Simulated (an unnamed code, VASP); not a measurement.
# Cross-check of C214N between VASP and the unnamed code

Wanted: the spread between two codes on one cell, functional and k mesh. The cell is taken from a series of runs on this material, whose earlier steps may have relaxed, scaled, displaced or heated it; both programs get it as it stands.

Program: the unnamed code. Level of theory: plane waves, with VASP 6.6.1 beside it; PBE. Results are calculated unless marked as measured.

### Step 1. Starting point

The cell holds 215 atoms: 214 C and 1 N. Cell: a = 10.715 Å, b = 10.715 Å, c = 10.715 Å, α = 90.0°, β = 90.0°, γ = 90.0°. It derives from C (C (Fd-3m)). Nearest the centre at fractional (0.375, 0.375, 0.375): N215 at 0.89 Å, C31 at 1.92 Å, C16 at 1.93 Å, C78 at 1.93 Å, C105 at 2.05 Å, C107 at 2.06 Å, C106 at 2.10 Å, C36 at 2.62 Å.

### Step 2. The unnamed code: single point, PBE

The unnamed code runs on its default PAW (the set named soft_2) files.

With cell and atoms fixed, the geometry can't cause a difference; cores, projectors, grids and the points listed under the comparison can.

The input, input.yaml:

```yaml
crystal:
  lattice:
    - [10.71468701, 0.0, 0.0]
    - [0.0, 10.71468701, 0.0]
    - [0.0, 0.0, 10.71468701]
  atoms:
    - { symbol: C, position: [5.798246e-05, -0.00023335428, -0.0001317303] }
    - { symbol: C, position: [-0.00020253644, 0.16633966161, 0.16640772217] }
    - { symbol: C, position: [0.16654673393, -0.00057851898, 0.16635701858] }
    - { symbol: C, position: [0.16659743729, 0.1663396613, -0.00039224865] }
    - { symbol: C, position: [0.08338227278, 0.08316377352, 0.08319256145] }
    - { symbol: C, position: [0.08309890001, 0.24966277098, 0.24979937844] }
    - { symbol: C, position: [0.24986108014, 0.08265089582, 0.24967136413] }
    - { symbol: C, position: [0.24998909537, 0.24966277356, 0.08290917917] }
    - { symbol: C, position: [-1.92861e-06, -0.0002404974, 0.33316044277] }
    - { symbol: C, position: [0.0003278603, 0.1667086541, 0.49980226092] }
    - { symbol: C, position: [0.16686976413, -3.206516e-05, 0.49980634824] }
    - { symbol: C, position: [0.16585804779, 0.16541604849, 0.33261545724] }
    - { symbol: C, position: [0.08326974905, 0.0830006081, 0.41658599913] }
    - { symbol: C, position: [0.08437855955, 0.25015499922, 0.58255736282] }
    - { symbol: C, position: [0.25027576894, 0.08394627907, 0.58266519934] }
    - { symbol: C, position: [0.25070361574, 0.25019493238, 0.41396289488] }
    - { symbol: C, position: [0.00025603253, -1.350835e-05, 0.66659972842] }
    - { symbol: C, position: [0.00023462251, 0.16659784268, 0.8331452539] }
    - { symbol: C, position: [0.16682322042, -3.821294e-05, 0.83314824739] }
    - { symbol: C, position: [0.16714995167, 0.16693841403, 0.6662374613] }
    - { symbol: C, position: [0.08363833676, 0.08343409233, 0.74976705815] }
    - { symbol: C, position: [0.08353224886, 0.24995814521, 0.91646349845] }
    - { symbol: C, position: [0.25013108027, 0.08327435735, 0.91646248094] }
    - { symbol: C, position: [0.25052491325, 0.25030789395, 0.74946587772] }
    - { symbol: C, position: [8.905545e-05, 0.33309593357, -0.00010065502] }
    - { symbol: C, position: [0.00040325174, 0.49973824263, 0.16682773893] }
    - { symbol: C, position: [0.16622841229, 0.33247386491, 0.16603868639] }
    - { symbol: C, position: [0.16701746461, 0.49973824442, 0.00021354432] }
    - { symbol: C, position: [0.08346531667, 0.41659209302, 0.08327560306] }
    - { symbol: C, position: [0.08446556493, 0.58251377199, 0.25025835113] }
    - { symbol: C, position: [0.25130604753, 0.41406656875, 0.25111631718] }
    - { symbol: C, position: [0.25044806793, 0.58251377435, 0.08427585643] }
    - { symbol: C, position: [0.00011521012, 0.33323599488, 0.33328866435] }
    - { symbol: C, position: [0.00030750433, 0.49996003486, 0.49999104528] }
    - { symbol: C, position: [0.16816279593, 0.33414275003, 0.49871978877] }
    - { symbol: C, position: [0.16833790791, 0.49871274368, 0.33440788997] }
    - { symbol: C, position: [0.0839369598, 0.41659496299, 0.41665176114] }
    - { symbol: C, position: [0.08350757878, 0.58341283034, 0.58338392018] }
    - { symbol: C, position: [0.25169483406, 0.4178758202, 0.58208371967] }
    - { symbol: C, position: [0.25158847188, 0.58262495818, 0.41787249385] }
    - { symbol: C, position: [0.00052867453, 0.33343513482, 0.66631466924] }
    - { symbol: C, position: [7.595105e-05, 0.49988243403, 0.83348634744] }
    - { symbol: C, position: [0.16694094756, 0.33335637934, 0.83313038498] }
    - { symbol: C, position: [0.16618292664, 0.4999325605, 0.66723044326] }
    - { symbol: C, position: [0.08334849797, 0.41675769473, 0.75015438122] }
    - { symbol: C, position: [0.08360778653, 0.58323385071, 0.91682787821] }
    - { symbol: C, position: [0.25027326359, 0.41660423375, 0.91663380295] }
    - { symbol: C, position: [0.25023849995, 0.58337987371, 0.75006471781] }
    - { symbol: C, position: [0.00027728265, 0.66645929096, 8.757191e-05] }
    - { symbol: C, position: [0.00022643895, 0.83300171939, 0.16665413453] }
    - { symbol: C, position: [0.16724177225, 0.6661505389, 0.16705205911] }
    - { symbol: C, position: [0.16684384968, 0.83300171831, 3.672482e-05] }
    - { symbol: C, position: [0.08366748668, 0.74966477902, 0.08347777041] }
    - { symbol: C, position: [0.08346420227, 0.91638148533, 0.24993753347] }
    - { symbol: C, position: [0.25053952361, 0.74951475785, 0.2503497975] }
    - { symbol: C, position: [0.25012724027, 0.91638148711, 0.08327448551] }
    - { symbol: C, position: [0.00054417934, 0.66625945951, 0.33347973884] }
    - { symbol: C, position: [4.99613e-06, 0.83345670555, 0.49996077771] }
    - { symbol: C, position: [0.1660968668, 0.66738932402, 0.4999271827] }
    - { symbol: C, position: [0.16687789316, 0.83307041179, 0.33334200833] }
    - { symbol: C, position: [0.08324889179, 0.7502334749, 0.41677668444] }
    - { symbol: C, position: [0.08353311651, 0.9167286378, 0.58332883136] }
    - { symbol: C, position: [0.25017879863, 0.75014903387, 0.58340853395] }
[... 36 lines left out ...]
    - { symbol: C, position: [0.49890948778, 0.33414273941, 0.16797306558] }
    - { symbol: C, position: [0.50018074773, 0.49996003385, 0.00011777911] }
    - { symbol: C, position: [0.41684147156, 0.41659495887, 0.08374722734] }
    - { symbol: C, position: [0.41806218674, 0.58262490256, 0.25139881135] }
    - { symbol: C, position: [0.58227344774, 0.41787579637, 0.25150513077] }
    - { symbol: C, position: [0.58357362597, 0.58341283202, 0.08331785181] }
    - { symbol: "N", position: [0.3274678607, 0.32570564077, 0.32727813237] }
    - { symbol: C, position: [0.32819960065, 0.50670164454, 0.50615817447] }
    - { symbol: C, position: [0.50890865786, 0.32414372553, 0.50871880657] }
    - { symbol: C, position: [0.50634790994, 0.50670154371, 0.32801000024] }
    - { symbol: C, position: [0.41637533097, 0.58317889723, 0.58273552566] }
    - { symbol: C, position: [0.58229693956, 0.41703617234, 0.58210718966] }
    - { symbol: C, position: [0.58292525116, 0.58317887876, 0.41618564814] }
    - { symbol: C, position: [0.3339411081, 0.33395785852, 0.66601046018] }
    - { symbol: C, position: [0.33355452916, 0.49996826172, 0.83329537218] }
    - { symbol: C, position: [0.50011840565, 0.33338216676, 0.83330859038] }
    - { symbol: C, position: [0.49966186194, 0.49990781646, 0.66618742321] }
    - { symbol: C, position: [0.41689660277, 0.41675982814, 0.74965202656] }
    - { symbol: C, position: [0.41686870115, 0.58318381474, 0.91677837961] }
    - { symbol: C, position: [0.58339621129, 0.41665089903, 0.91676798282] }
    - { symbol: C, position: [0.58331258503, 0.58315219969, 0.74975911185] }
    - { symbol: C, position: [0.33366944385, 0.66625945364, 0.00035446633] }
    - { symbol: C, position: [0.33353171994, 0.83307041252, 0.16668816398] }
    - { symbol: C, position: [0.50011688906, 0.66738929668, 0.16590717318] }
    - { symbol: C, position: [0.5001504811, 0.83345668765, -0.0001846989] }
    - { symbol: C, position: [0.4169663847, 0.75023345622, 0.08305918922] }
    - { symbol: C, position: [0.41683311609, 0.91651339657, 0.25000245218] }
    - { symbol: C, position: [0.58359824282, 0.75014904195, 0.2499890797] }
    - { symbol: C, position: [0.58351853939, 0.9167286371, 0.08334340281] }
    - { symbol: C, position: [0.33401961473, 0.66608385981, 0.33382993771] }
    - { symbol: C, position: [0.33356054738, 0.83323395865, 0.49998969061] }
    - { symbol: C, position: [0.50003345995, 0.66644033349, 0.49984377229] }
    - { symbol: C, position: [0.50017939169, 0.83323395969, 0.33337082141] }
    - { symbol: C, position: [0.41694437495, 0.74977490275, 0.41675467074] }
    - { symbol: C, position: [0.41685352334, 0.91667036878, 0.58328582791] }
    - { symbol: C, position: [0.58338091996, 0.74991426666, 0.58319122218] }
    - { symbol: C, position: [0.58347551328, 0.91667036439, 0.4166638154] }
    - { symbol: C, position: [0.33361227449, 0.66752636529, 0.66745070541] }
    - { symbol: C, position: [0.33350364182, 0.83345499199, 0.8335579625] }
    - { symbol: C, position: [0.50012238829, 0.66660970482, 0.83334421125] }
    - { symbol: C, position: [0.50017832056, 0.83330789356, 0.66672925507] }
    - { symbol: C, position: [0.4168384214, 0.75043345046, 0.75045313716] }
    - { symbol: C, position: [0.41685333786, 0.91673307925, 0.91670009872] }
    - { symbol: C, position: [0.58356402697, 0.74997392794, 0.91664483049] }
    - { symbol: C, position: [0.58357228105, 0.91660029899, 0.75009779798] }
    - { symbol: C, position: [0.66678943448, -1.350959e-05, 6.632008e-05] }
    - { symbol: C, position: [0.66642717031, 0.1669383983, 0.16696022585] }
    - { symbol: C, position: [0.83333795415, -3.821419e-05, 0.16663350398] }
    - { symbol: C, position: [0.83333496105, 0.16659784087, 4.49069e-05] }
    - { symbol: C, position: [0.7499567685, 0.08343408876, 0.08344861697] }
    - { symbol: C, position: [0.74965559479, 0.25030787543, 0.2503351677] }
    - { symbol: C, position: [0.91665219001, 0.08327435596, 0.24994136687] }
    - { symbol: C, position: [0.91665320989, 0.24995813937, 0.08334253136] }
    - { symbol: C, position: [0.66656523564, 0.00014242981, 0.33339180832] }
    - { symbol: C, position: [0.66781722733, 0.16537317473, 0.50035431169] }
    - { symbol: C, position: [0.83371898898, -0.00019674328, 0.50003045382] }
    - { symbol: C, position: [0.83335125852, 0.16671926252, 0.3333194649] }
    - { symbol: C, position: [0.75037575534, 0.08305704579, 0.41659597928] }
    - { symbol: C, position: [0.75029924547, 0.2499514661, 0.58329513766] }
    - { symbol: C, position: [0.91699982831, 0.08336048203, 0.58328489514] }
    - { symbol: C, position: [0.91681581384, 0.25001551129, 0.41662954167] }
    - { symbol: C, position: [0.66702663868, -0.00036546114, 0.66683694159] }
    - { symbol: C, position: [0.66689752327, 0.16648737543, 0.83355268585] }
    - { symbol: C, position: [0.83352629247, -0.0001476823, 0.83333658525] }
    - { symbol: C, position: [0.83374239695, 0.16648737224, 0.6667078315] }
    - { symbol: C, position: [0.75020493172, 0.08334206961, 0.75001523273] }
    - { symbol: C, position: [0.74999561757, 0.2499893567, 0.91685215645] }
    - { symbol: C, position: [0.91680248555, 0.0833341603, 0.91661277428] }
    - { symbol: C, position: [0.9170418595, 0.24998936115, 0.74980592813] }
    - { symbol: C, position: [0.66650435457, 0.33343512733, 0.00033896309] }
    - { symbol: C, position: [0.66742015178, 0.49993257442, 0.16599320177] }
    - { symbol: C, position: [0.83332009611, 0.33335637647, 0.16675121714] }
    - { symbol: C, position: [0.83367603013, 0.4998824377, -0.00011374829] }
    - { symbol: C, position: [0.75034406965, 0.41675768853, 0.08315878697] }
    - { symbol: C, position: [0.75025443378, 0.58337988677, 0.2500487753] }
    - { symbol: C, position: [0.91682351691, 0.41660422809, 0.25008353066] }
    - { symbol: C, position: [0.91701758221, 0.58323385434, 0.08341806851] }
    - { symbol: C, position: [0.66620019793, 0.33395781383, 0.33375138896] }
    - { symbol: C, position: [0.66637715744, 0.49990781997, 0.4994721772] }
    - { symbol: C, position: [0.83349830991, 0.33338216489, 0.49992870563] }
    - { symbol: C, position: [0.83348509289, 0.49996826451, 0.33336480075] }
    - { symbol: C, position: [0.74984175648, 0.41675982482, 0.41670689062] }
    - { symbol: C, position: [0.74994882686, 0.58315221538, 0.5831229023] }
    - { symbol: C, position: [0.91695769869, 0.41665090704, 0.58320652328] }
    - { symbol: C, position: [0.9169680928, 0.58318381538, 0.41667899881] }
    - { symbol: C, position: [0.66757580495, 0.33279376366, 0.66738610265] }
    - { symbol: C, position: [0.66676701037, 0.49994320068, 0.83330948412] }
    - { symbol: C, position: [0.83361690221, 0.33317642763, 0.83342720951] }
    - { symbol: C, position: [0.83349919126, 0.49994320382, 0.66657732399] }
    - { symbol: C, position: [0.75035541932, 0.41683016041, 0.75016572477] }
    - { symbol: C, position: [0.75022951307, 0.58332674675, 0.91664798442] }
    - { symbol: C, position: [0.91688432995, 0.4167225171, 0.91669463945] }
    - { symbol: C, position: [0.91683769747, 0.58332674683, 0.75003982139] }
    - { symbol: C, position: [0.66688303372, 0.66661729627, -0.00011086824] }
    - { symbol: C, position: [0.66684442591, 0.83339039098, 0.16661210138] }
    - { symbol: C, position: [0.83365310728, 0.66653460828, 0.16665670334] }
    - { symbol: C, position: [0.83349788962, 0.8331809341, -1.861382e-05] }
    - { symbol: C, position: [0.75020769209, 0.74992641273, 0.08336793966] }
    - { symbol: C, position: [0.75008506708, 0.91677478004, 0.24993023589] }
    - { symbol: C, position: [0.91707244595, 0.74974935542, 0.24997855461] }
    - { symbol: C, position: [0.91680691319, 0.91654742917, 0.08333457514] }
    - { symbol: C, position: [0.66764041675, 0.66752637459, 0.33342255257] }
    - { symbol: C, position: [0.66691894818, 0.83330789545, 0.49998862267] }
    - { symbol: C, position: [0.83353392138, 0.66660971206, 0.49993269174] }
    - { symbol: C, position: [0.8337476511, 0.83345498846, 0.33331393676] }
    - { symbol: C, position: [0.75064283023, 0.75043344866, 0.4166487198] }
    - { symbol: C, position: [0.7502874965, 0.91660029936, 0.58338258011] }
    - { symbol: C, position: [0.91683454555, 0.74997393386, 0.58337432458] }
    - { symbol: C, position: [0.91688978999, 0.91673308091, 0.4166636316] }
    - { symbol: C, position: [0.66666005368, 0.66647807265, 0.66647035379] }
    - { symbol: C, position: [0.66685067862, 0.83315961036, 0.83330445005] }
    - { symbol: C, position: [0.83346866223, 0.66654237965, 0.83327895861] }
    - { symbol: C, position: [0.83349415894, 0.83315961403, 0.66666097405] }
    - { symbol: C, position: [0.75015390397, 0.74989365788, 0.74996419411] }
    - { symbol: C, position: [0.7501779824, 0.91663170642, 0.91669271399] }
    - { symbol: C, position: [0.91688666874, 0.74990575412, 0.91669696072] }
    - { symbol: C, position: [0.91688242474, 0.91663170873, 0.74998827767] }
  host:
    repeats: [3, 3, 3]
    atoms:
      - { symbol: C, position: [0.0, 0.0, 0.0] }
      - { symbol: C, position: [0.0, 0.5, 0.5] }
      # ... 6 more atoms of the perfect host
basis:
  ecutwfc: 420
  xc_grid: 2
hamiltonian:
  xc: pbe
kpoints:
  mp_grid: { grid: [1, 1, 1] }
magnetization:
  spin_polarized: true
  initial_magnetization: 1
  spin_locking: { lock_magnetization: hard }
scf:
  occupations: { method: fermi_dirac, width: 0.01 }
  max_iter: 60
  n_extra_bands: 16
  lower_state_search: "off"
output:
  forces: true
  eigenvalues: true
checkpoint:
  read: "../exc.ground.q0_M1.run"
  write: "../exc0_q0_M1.ground.l1.run"
  compress: false
  write_wavefunctions: false
  write_every: 100000
```

Command:

```bash
$ dft run input.yaml --threads 12 --pin off --max-ram 56524MiB --backend cuda --events-out ev --progress --plain --runs-dir out --max-vram 78GiB
```

What it wrote:

```text
Warning: the atoms were moved onto the symmetric positions of the space group found under crystal.symmetry.tolerance 1.0e-5 (fractional; no operation is sought that the atoms, as they stand in a round [...]
Warning: the band count 447 (scf.n_extra_bands) hosts the net moment |M| = 1.0000 μB (N_el = 861) but caps the reachable moment at 2·n_bands − N_el = 33.0000 μB, below the 646 bands that the automatic [...]
Warning: checkpoint.read: the run can stay near the saved state's solution: 215 site(s) moved relative to the saved geometry (max |Δs| = 8.176e-3 fractional); the SCF starts from the saved state under [...]
[...]
SCF 1 converged in 9 iterations: F = -54049.084788 eV  dr2 = 3.90e-9
[...]
SCF converged after 9 iterations
[...]
```

It took 2.2 s on 1 × NVIDIA GB200 (shared by up to 2 runs) with 12 threads of Arm Neoverse V2, shared host; peak memory 1.2 GiB.

[end of part 1 of 2]

[Lines on the potential files, build, host, timing and source positions are cut from VASP's logs without a mark.]

[Logs are printed without paths, hosts, clocks, repeated set-up lines and the standing remarks that a program may print on its own settings, such as how far it seeks lower states.]

[Hosts, paths, dates, database ids (printed as entryN), source tags and the programs' standing remarks are cut or masked in the printed files.]

[VASP runs that did not converge can be left out without a line of their own.]
